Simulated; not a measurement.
Computed with an electronic-structure code, DFT PBE, scalar-relativistic, plane waves, PAW. Several structures of Hf₄ScN were relaxed, and the powder pattern of one of them was computed from 10° to 70° in 2θ (λ = 1.5406 Å; lines under 1 % are left out).

Cu Kα1 powder pattern (kinematic, no thermal factors).
| 2θ (°) | relative intensity |
| --- | --- |
| 17.91 | 13 |
| 25.44 | 5 |
| 34.55 | 100 |
| 36.29 | 1 |
| 38.80 | 13 |
| 40.75 | 22 |
| 43.04 | 8 |
| 46.97 | 6 |
| 50.97 | 5 |
| 52.25 | 7 |
| 55.69 | 8 |
| 57.52 | 10 |
| 57.81 | 10 |
| 58.99 | 2 |
| 66.95 | 10 |
| 67.52 | 15 |
| 69.94 | 11 |

Question: Which structure gives it?
A.

```cif
data_structure
_symmetry_space_group_name_H-M 'P4/mmm'
_symmetry_Int_Tables_number 123
_cell_length_a 3.9934
_cell_length_b 3.9934
_cell_length_c 7.5110
_cell_angle_alpha 90.000
_cell_angle_beta 90.000
_cell_angle_gamma 90.000
_cell_volume 119.78
loop_
_atom_site_label
_atom_site_type_symbol
_atom_site_symmetry_multiplicity
_atom_site_Wyckoff_symbol
_atom_site_fract_x
_atom_site_fract_y
_atom_site_fract_z
_atom_site_occupancy
Hf1 Hf 4 i 0.00000 0.50000 0.19941 1
Sc1 Sc 1 d 0.50000 0.50000 0.50000 1
N1 N 1 b 0.00000 0.00000 0.50000 1
```

B.

```cif
data_structure
_symmetry_space_group_name_H-M 'I422'
_symmetry_Int_Tables_number 97
_cell_length_a 6.9969
_cell_length_b 6.9969
_cell_length_c 4.6386
_cell_angle_alpha 90.000
_cell_angle_beta 90.000
_cell_angle_gamma 90.000
_cell_volume 227.09
loop_
_atom_site_label
_atom_site_type_symbol
_atom_site_symmetry_multiplicity
_atom_site_Wyckoff_symbol
_atom_site_fract_x
_atom_site_fract_y
_atom_site_fract_z
_atom_site_occupancy
Hf1 Hf 8 j 0.15077 0.65077 0.75000 1
Sc1 Sc 2 a 0.00000 0.00000 0.00000 1
N1 N 2 b 0.00000 0.00000 0.50000 1
```

C.

```cif
data_structure
_symmetry_space_group_name_H-M 'F-43m'
_symmetry_Int_Tables_number 216
_cell_length_a 8.9211
_cell_length_b 8.9211
_cell_length_c 8.9211
_cell_angle_alpha 90.000
_cell_angle_beta 90.000
_cell_angle_gamma 90.000
_cell_volume 709.98
loop_
_atom_site_label
_atom_site_type_symbol
_atom_site_symmetry_multiplicity
_atom_site_Wyckoff_symbol
_atom_site_fract_x
_atom_site_fract_y
_atom_site_fract_z
_atom_site_occupancy
Hf1 Hf 16 e 0.63318 0.13318 0.86682 1
Sc1 Sc 4 a 0.00000 0.00000 0.00000 1
N1 N 4 b 0.50000 0.00000 0.00000 1
```

Answer: B. Its strongest line, at 2θ = 34.55°, has d = λ/(2 sin θ) = 2.594 Å and is the (2 1 1) reflection of the conventional I422 cell with a = 6.997 Å, c = 4.639 Å. The others have their strongest lines at 39.9° (A); 17.2° (C).

The cells needn't be stable.
